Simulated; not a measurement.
## Two states of MnAs

```yaml
crystal:
  lattice:
    - [5.31492, 2.65746, 2.65746]
    - [2.65746, 5.31492, 2.65746]
    - [2.65746, 2.65746, 5.31492]
  atoms:
    - { symbol: Mn, position: [0.00000, 0.00000, 0.00000] }
    - { symbol: Mn, position: [0.50000, 0.50000, 0.50000] }
    - { symbol: As, position: [0.25000, 0.25000, 0.25000] }
    - { symbol: As, position: [0.75000, 0.75000, 0.75000] }
```

The numbers come from plane-wave PAW DFT: PBE, with U_eff = 2.17 eV on Mn d (all-electron-ortho-atomic projectors), 420 eV, 6×6×6 Γ-centred k points, fermi-dirac occupations (width 0.0395 eV). Nothing was relaxed.

State A: Mn1 up, Mn2 up (collinear spin). State B: Mn1 up, Mn2 down (collinear spin).

Which state is lower, and how do they differ?

State A is lower by 179.4 meV an atom at zero smearing; in free energy at this smearing B lies +178.4 meV an atom from A.

```json
{"state": "A", "free energy (meV/atom)": "0.0", "largest moment in a small sphere (μB)": "4.09", "net moment (μB/cell)": "8.05", "gap on mesh (eV)": "metal", "pressure (GPa)": "-0.1", "largest force (eV/Å)": "0.00"}
{"state": "B", "free energy (meV/atom)": "178.4", "largest moment in a small sphere (μB)": "3.99", "net moment (μB/cell)": "0.00", "gap on mesh (eV)": "metal", "pressure (GPa)": "0.1", "largest force (eV/Å)": "0.00"}
```

Origin: a known structure type with other elements, at an estimated volume, so it need not be a known compound. Caveats: the k mesh is coarse if the cell is a metal.

Time and hardware: of two timed runs behind this (inputs of 4 atoms), the shorter needed 46 s of wall time and the longer 52 s, on one thread (processor not recorded). The program was a development build.
